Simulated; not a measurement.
All numbers below come from DFT PBE, scalar-relativistic, plane waves, PAW. All cells share a 420 eV cutoff and Γ-centred k meshes spaced about 0.3 Å⁻¹ or finer (0.25 for metals, 2π included). Collinear spin where magnetic atoms keep a moment.

Temperature and zero-point effects are left out.

Compare these two cells of Zr2Te3Pd2, each relaxed at this level.

A. (no moments)

```yaml
crystal:
  lattice:
    - [4.23655, 0.00000, 0.00000]
    - [-2.11827, 3.66896, 0.00000]
    - [0.00000, 0.00000, 10.60932]
  atoms:
    - { symbol: Zr, position: [0.33333, 0.66667, 0.14772] }
    - { symbol: Zr, position: [0.66667, 0.33333, 0.85228] }
    - { symbol: Te, position: [0.33333, 0.66667, 0.68701] }
    - { symbol: Te, position: [0.66667, 0.33333, 0.31299] }
    - { symbol: Te, position: [0.00000, 0.00000, 0.00000] }
    - { symbol: Pd, position: [0.66667, 0.33333, 0.57705] }
    - { symbol: Pd, position: [0.33333, 0.66667, 0.42295] }
```

B. (no moments)

```yaml
crystal:
  lattice:
    - [-2.71459, 2.71459, 5.55572]
    - [2.71459, -2.71459, 5.55572]
    - [2.71459, 2.71459, -5.55572]
  atoms:
    - { symbol: Zr, position: [0.13833, 0.13833, 0.00000] }
    - { symbol: Zr, position: [0.86167, 0.86167, 0.00000] }
    - { symbol: Te, position: [0.50000, 0.50000, 0.00000] }
    - { symbol: Te, position: [0.75000, 0.25000, 0.50000] }
    - { symbol: Te, position: [0.25000, 0.75000, 0.50000] }
    - { symbol: Pd, position: [0.50000, 0.00000, 0.50000] }
    - { symbol: Pd, position: [0.00000, 0.50000, 0.50000] }
```

Question: Which is lower in energy, and by how much?

Answer: A is lower, by 121 meV/atom. A has space group P-3m1 (No. 164), 23.6 Å³/atom and no gap on its mesh; B has space group I4/mmm (No. 139), 23.4 Å³/atom and no gap. Counting Te atoms around Pd and Zr (those within 1.25 times the shortest such distance or 1.15 times the sum of covalent radii), A has Zr 6, Pd 4 and B has Zr 4, Pd 4. In A, around Zr lie 6 Te at 2.91–3.01 Å and 1 Pd at 2.92 Å; around Te on a site of symmetry 3m lie 4 Pd at 2.71–2.80 Å and 3 Zr at 3.01 Å; around Pd lie 4 Te at 2.71–2.80 Å, 1 Zr at 2.92 Å and 3 Pd at 2.94 Å; 1 more site not described. In B, Zr has 4 Te at 2.98 Å, 1 Zr at 3.07 Å and 4 Pd at 3.12 Å; Te on a site of symmetry 4/mmm is surrounded by 4 Pd at 2.71 Å; Pd is surrounded by 4 Te at 2.71–2.78 Å and 4 Zr at 3.12 Å; 1 more site not described. Both come from trial cells of a structure search, whose lowest cell (P2_1/m, 23.6 Å³/atom) lies 44 meV/atom below the lower of the two.

Spin–orbit coupling, which can matter for Te, is left out. Trial moments fell under 0.15 μB along the way in P-3m1 and I4/mmm; another start might hold them. A has imaginary phonons (to 57i cm⁻¹ on its k mesh, which matters in a metal), so it may be a saddle point. A kick in its own cell came back all the same. Other cells relaxed within their symmetry can be saddle points. Some types were kept out of the candidates beforehand, so the set may lack a known form.

Wall-clock times, where recorded: PBE single point (2 runs, 7 atoms), 32 to 38 s each on one thread; PBE cell relaxation (3 runs, 7 to 14 atoms), 3.9 to 14 min each on 1 to 4 threads; PBE phonon run, 25 min on 3 threads. They ran on Intel Xeon at 2.7 GHz. Launch command of the longest: `dft run input.yaml --threads 3 --pin off --max-ram 7680MiB --backend cpu --events-out ev --progress --plain --runs-dir out`. Each time covers all that its run computed. The hosts were shared, and the program was a development build.
